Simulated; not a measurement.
This input for FeP2 in the CdI2-type structure was spoiled on purpose:

```yaml
crystal:
  lattice:
    - [3.008291280718, 2.886755715922e-11, 0.0]
    - [-1.504145640384, 2.60525667107, 0.0]
    - [0.0, 0.0, 4.7904611554]
  atoms:
    - { symbol: Fe, position: [0.0, 0.0, 0.0], spin: 2.5 }
    - { symbol: P, position: [0.3333333333333, 0.6666666666667, 0.3176722082] }
    - { symbol: P, position: [0.6666666666667, 0.3333333333333, 0.6823277918] }
basis:
  ecutwfc: 420
  ecutrho_ratio: 4
kpoints:
  mp_grid: { grid: [12, 12, 8] }
hamiltonian:
  xc: pbe
scf:
  occupations: { method: fermi_dirac, width: 0.3 }
  n_extra_bands: 0
  max_iter: 50
output:
  forces: true
  stress: true
magnetization:
  spin_polarized: true
```

Launched as:
```sh
dft run input.yaml --threads 2 --pin off --max-ram 2662MiB --backend cpu --events-out ev --progress --plain --runs-dir out
```

**Question.** What is wrong with it?

**Answer.** Too few bands. Against the sound input: scf.n_extra_bands: 0; scf.occupations: {"method": "gaussian", "width": 0.05} → {"method": "fermi_dirac", "width": 0.3} (the cap on iterations is only a precaution).

What the program printed:

```
Error: inconsistent input (scf.n_extra_bands): n_bands = 13 cannot host the net starting moment |Σ_I m_I| = 2.5000 μB: with N_el = 26 the majority spin channel must hold (N_el + |M|)/2 = 14.2500 electrons at no more than one per band — at least 15 bands (13 bands cap the reachable moment at 2·n_bands − N_el = 0.0000 μB); raise scf.n_extra_bands until at least 15 bands are solved (omitted, it auto-derives to 20)
```

The input was refused before any iteration. Cost: 0.05 s on 2 threads of Arm Neoverse V2, with other jobs on the host, peak memory 0.075 GiB. The run before the change (PBE, 420 eV, 12×12×8 mesh) gave:

```tsv
run	P (GPa)	gap on the mesh (eV)	cell moment (μB)	largest force component (eV/Å)
sound	0.0	metal	1.21	0.000
```

The two runs also differ in their start: the sound one had the moments 1.39, 0.00, 0.00 μB typed, and went on from the state of an earlier run.

This is a trial structure made by placing the elements on a prototype's sites, so it needn't be the stable form.

Of that run: The run wasn't fully tested for a lower electronic state. The moments were started parallel, and the real magnetic order may be another.
